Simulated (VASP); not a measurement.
# CdS: levels at Γ with a hybrid functional

CdS, F-43m (no. 216), 2 atoms in the cell. B3LYP (VWN5); PAW potentials Cd, S (PBE set).

Exchange at q = 0: truncated.

## Input

INCAR.step1:
```
PREC = Accurate
ENCUT = 700
EDIFF = 1E-5
ISMEAR = 0
SIGMA = 0.02
LREAL = False
LASPH = True
GGA_COMPAT = False
ALGO = Normal
NELM = 150
ISIF = 2
LWAVE = True
LCHARG = False
GGA = PE
NBANDS = 16
KPAR = 4
```

INCAR.step2:
```
PREC = Accurate
ENCUT = 700
EDIFF = 1E-7
ISMEAR = 0
SIGMA = 0.02
LREAL = False
LASPH = True
GGA_COMPAT = False
ALGO = Normal
NELM = 150
ISIF = 2
LWAVE = False
LCHARG = False
ISTART = 1
GGA = B5
LHFCALC = True
AEXX = 0.2
AGGAX = 0.72
AGGAC = 0.81
ALDAC = 0.19
NBANDS = 16
PRECFOCK = Accurate
HFRCUT = -1
KPAR = 4
LMAXFOCK = 6
```

KPOINTS:
```
Automatic mesh
0
Gamma
  6 6 6
  0 0 0
```

POSCAR:
```
CdS
1.0
    0.0000000000      2.9165000000      2.9165000000
    2.9165000000      0.0000000000      2.9165000000
    2.9165000000      2.9165000000      0.0000000000
Cd S
1 1
Direct
    0.0000000000      0.0000000000      0.0000000000
    0.7500000000      0.7500000000      0.7500000000
```

Commands (each step's output is kept before the next begins):
```
cat potpaw_PBE.64/Cd/POTCAR potpaw_PBE.64/S/POTCAR > POTCAR
cp INCAR.step1 INCAR
mpirun -np 4 vasp_std > vasp.out
cp INCAR.step2 INCAR
mpirun -np 4 vasp_std > vasp.out
```

## Result

- Direct gap at Γ (eV): 2.44
- Width of the valence levels at Γ (eV): 13.38
- Gap on the mesh (eV): 2.44

VASP 6.6.1 took 1207 s on 4 cores (AMD EPYC 9R45 (Zen 5)), a shared host.
